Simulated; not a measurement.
## BaGaGeH from its elements: all-electron against pseudopotential results

```
Ba Ga Ge H
1.0
     4.37354    0.00000    0.00000
    -2.18677    3.78759    0.00000
     0.00000    0.00000    5.23337
Ba Ga Ge H
1 1 1 1
Direct
  0.00000 0.00000 0.99587
  0.66667 0.33333 0.54485
  0.33333 0.66667 0.44004
  0.66667 0.33333 0.87913
```

The cell comes from a relaxation on PAW files under the same functional, begun from a database entry that needn't be the ground state.

Computed with an electronic-structure code; functional PBE, scalar-relativistic. Settings: a Γ-centred 7×7×5 k mesh, Fermi–Dirac smearing of 0.02 eV, no spin polarisation. Methods: LAPW: all electrons, basis error target 0.5 meV/atom; PAW: frozen-core files, cutoff 420 eV; norm-conserving: pseudopotentials, cutoff 1088 eV.

The elements are taken as Ba bcc, Ga alpha-Ga, Ge diamond, H H2 gas, each relaxed on PAW files under the same functional and computed by the same method as the compound; zero-point and thermal terms are left out.

Spin–orbit coupling is left out, which matters for the heavy atoms. The norm-conserving files are those that the library serves for this functional.

(1) What is the formation energy by LAPW, and how far do the other methods lie from it?

(2) Give the LAPW value for one formula unit in kJ/mol.

(3) How does the cell move when LAPW relaxes it further?

Answers

(1) -0.511 eV/atom; PAW 0.0 meV/atom; norm-conserving +0.3 meV/atom. The compound is bound against these elements; other compounds of the system weren't compared.

(2) -0.511 eV/atom × 4 atoms × 96.485 kJ/(mol·eV) = -197.2 kJ/mol, at zero temperature and without zero-point motion.

(3) The volume goes from 21.673 to 21.677 Å³/atom (+0.02 %).

Cost: 4 timed runs behind this (inputs of 4 atoms) needed 6.5 s to 3 min of wall time each, on 2 threads of Intel Xeon Platinum 8259CL (Skylake/Cascade Lake). Launch command: `dft run input.yaml --threads 2 --pin off --max-ram 6144MiB --backend cpu --events-out ev --progress --plain --runs-dir out`. The hosts were shared, and the program was a development build.
